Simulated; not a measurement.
AcI₂ (fluorite structure)

Level of theory: DFT, PBE, scalar-relativistic, no spin polarisation; plane waves to 600 eV with PAW datasets, 8×8×8 k-mesh, Gaussian smearing of 0.05 eV. The datasets are the program's generated set soft_2.

```
Ac I
1.0
     0.00000    4.01006    4.01006
     4.01006    0.00000    4.01006
     4.01006    4.01006    0.00000
Ac I
1 2
Direct
  0.00000 0.00000 0.00000
  0.25000 0.25000 0.25000
  0.75000 0.75000 0.75000
```

This is a trial structure made by placing the elements on a prototype's sites, so it needn't be the stable form.

The geometry was relaxed with PBE and stays fixed; the gap of the first row includes a band path, the others are on their meshes. A negative pressure means that the level wants a smaller cell.

```tsv
level	k-mesh	gap (eV)	P (GPa)	f electrons (Löwdin)	rough cost (core-min)
PBE	8×8×8	metal	0.0	0.40	–
PBEsol	8×8×8	metal	-1.8	0.40	0.27
PBE with spin–orbit coupling	8×8×8	metal	0.0	0.38	1.6
r²SCAN	8×8×8	metal	0.0	0.40	0.4
```

Task: And under LDA (8×8×8): gap, pressure?

Result: Gap zero (metallic), pressure -2.7 GPa; cost about 15 core-seconds.

**Reading the ladder.**

To first order a pressure P at this geometry moves the equilibrium volume by ΔV/V ≈ P/B0, with B0 = 29 GPa from PBE's equation of state: PBEsol −1.78/29.1 = −6.1 %, about 40.4 Å³/atom; LDA −2.65/29.1 = −9.1 %, about 39.1 Å³/atom (from 42.99). These are estimates, not relaxations, and those over 6 % overshoot where the cell shrinks, since it stiffens.

The pressures rise from LDA over PBEsol to PBE. The gradient terms favour an uneven density and so weaken the binding; PBEsol's are smaller than PBE's, and LDA has none.

The cell is a metal with an odd number of electrons, and spin polarisation wasn't tried.

Pressures are a third of the stress tensor's trace; costs are rough, on shared cores.
